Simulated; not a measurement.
Here is a calculation.

The input input:

```
crystal:
  lattice:
    - [4.49025951, 0.0, 0.0]
    - [-2.24512975, 3.8886788, 0.0]
    - [0.0, 0.0, 2.7588116]
  atoms:
    - { symbol: Mg, position: [0.0, 0.0, 0.0] }
    - { symbol: Se, position: [0.66666667, 0.33333333, 0.5] }
hamiltonian:
  xc: hf
  pseudopotentials: { kind: paw }
kpoints:
  mp_grid: { grid: [4, 4, 5] }
scf:
  occupations: { method: fermi_dirac, width: 0.05 }
output:
  forces: true
  stress: true
  eigenvalues: true
```

Question: What does it give for the pressure?

Answer: 5.1 GPa.

Question: What does it give for the band gap on the k mesh?

Answer: None (metal or under the smearing width).

Stress tensor (GPa, compression positive):
```
-7.13  0.00  0.00
 0.00 -7.13  0.00
 0.00  0.00 29.48
```

Caveat: the k mesh is coarse (spacing up to 0.46 Å⁻¹), so the values aren't converged, least of all with exact exchange; the PAW data sets come from PBE, with cores solved anew for the run's functional, which leaves a small shift of forces and pressure; the thresholds are loose for stress.

Run time: the HF single point behind this (2 atoms in its input) took 80 s (wall time) on one NVIDIA H100 GPU, with 2 threads of AMD EPYC 7R13 (Zen 3). The host was shared, and the program was a development build.
